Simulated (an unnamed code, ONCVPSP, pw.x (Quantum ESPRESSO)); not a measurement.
## From atom to crystal: ONCV potential for W

ONCVPSP 4.0.1.1 (patched build) input, shortened (lines: element, Z, core and valence counts, functional; n l f; lmax; l rc ep ncon nbas qcut; lloc lpopt rc5 dvloc0; l nproj debl; icmod fcfact rcfact), PBE, scalar-relativistic:

```
  W 74.00   10    4        4      upf
    1    0    2.00
    2    0    2.00
    2    1    6.00
    3    0    2.00
    3    1    6.00
    3    2   10.00
    4    0    2.00
    4    1    6.00
    4    2   10.00
    4    3   14.00
    5    0    2.00
    5    1    6.00
    5    2    4.00
    6    0    2.00
    2
    0    2.00    0.00    4    7    5.90
    1    1.90    0.00    3    6    9.10
    2    1.90    0.00    5   10    7.50
    2    5    1.90    0.00
    0    2    0.60
    1    3    3.50
    2    0    3.60
    0    0.00    0.00
```

Crystal test: sc W in pw.x 7.5, no spin, 12³ k-points, Fermi–Dirac smearing 0.01 Ry, cutoffs 55/220 Ry. The reference is all-electron LAPW (unnamed code) with the same functional, mesh and smearing; V0 and B0 come from Birch–Murnaghan fits to the pressures at five volumes. Errors are pseudo minus all-electron; Δ is the rms difference of the E(V) curves that follow from these fits, minima aligned, over ±6 % about the mean V0. Mesh and smearing are coarse, so the numbers serve the comparison and aren't converged zero-temperature values; the lattice is a test structure that the element need not adopt.

All-electron: a0 = 2.638 Å (V0 = 18.36 Å³/atom), B0 = 216.4 GPa.

**Question.** How far does the potential miss the all-electron equation of state?

**Answer.** mean pressure error (GPa): -2.25; a0 (Å): 2.628; a0 error (%): -0.36; B0 error (%): +0.4; Δ (meV/atom): 9.5.

```json
{"V (Å³/atom)": "17.612", "P all-electron (GPa)": "9.79", "P pseudo (GPa)": "7.09"}
{"V (Å³/atom)": "18.076", "P all-electron (GPa)": "3.46", "P pseudo (GPa)": "1.01"}
{"V (Å³/atom)": "18.539", "P all-electron (GPa)": "-2.09", "P pseudo (GPa)": "-4.31"}
{"V (Å³/atom)": "19.002", "P all-electron (GPa)": "-6.95", "P pseudo (GPa)": "-8.97"}
{"V (Å³/atom)": "19.466", "P all-electron (GPa)": "-11.21", "P pseudo (GPa)": "-13.06"}
```

**Question.** At the middle volume, how do free energy and pressure move when the wave cutoff is lowered (ecutrho kept at four times it)?

**Answer.**

```tsv
cutoff (Ry)	shift of F (meV/atom)	shift of P (GPa)
25	+768.2	-14.42
33	+281.2	-7.30
44	+37.4	-2.00
```

The run at the middle volume (84 k-points, 8 iterations) took about 16 s on one core of a shared host (Neoverse-N1, 64 threads, 124 GiB, load 59).
